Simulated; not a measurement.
**Two runs on InP**

The cell was built from the zincblende type and relaxed in the same program; it needn't be a known or the stable phase. The listed cell was then made from it by scaling, straining or moving an atom.

First run: DFT, PBE, all-electron LAPW, scalar-relativistic.

Command: `dft run input.yaml --threads 1 --pin off --max-ram 2048MiB --backend cpu --events-out ev --progress --plain --runs-dir out` The run took about 110 s on 1 thread of a shared machine.

```yaml
crystal:
  lattice:
    - [0.0595975816, 2.9798790814, 2.9798790814]
    - [2.9798790814, 0.0595975816, 2.9798790814]
    - [3.039476663, 3.039476663, 0.0]
  atoms:
    - { symbol: In, position: [0.0, 0.0, 0.0] }
    - { symbol: P, position: [0.25, 0.25, 0.25] }
kpoints:
  mp_grid: { grid: [12, 12, 12] }
scf:
  occupations: { method: fermi_dirac, width: 0.08 }
hamiltonian:
  xc: pbe
  pseudopotentials: { kind: all_electron, lapw: { basis_error: 0.00025 } }
output:
  forces: true
  stress: true
  eigenvalues: true
```

Result: converged; pressure 0.15 GPa; largest force 0.274 eV/Å; gap on the k mesh 0.38 eV; 7 SCF iterations.

Spin–orbit coupling is left out, though it moves levels of the heavy atoms by tenths of an eV or more.

The input is then changed:

```diff
@@ -10,7 +10,7 @@
   mp_grid: { grid: [12, 12, 12] }
 scf:
-  occupations: { method: fermi_dirac, width: 0.08 }
+  occupations: { method: fermi_dirac, width: 0.005 }
 hamiltonian:
-  xc: pbe
+  xc: pbesol
   pseudopotentials: { kind: all_electron, lapw: { basis_error: 0.00025 } }
 output:
```

Q: Predict the outcome of the changed run.

A: It converged; pressure -2.35 GPa; largest force 0.254 eV/Å; gap on the k mesh 0.29 eV; 7 SCF iterations.
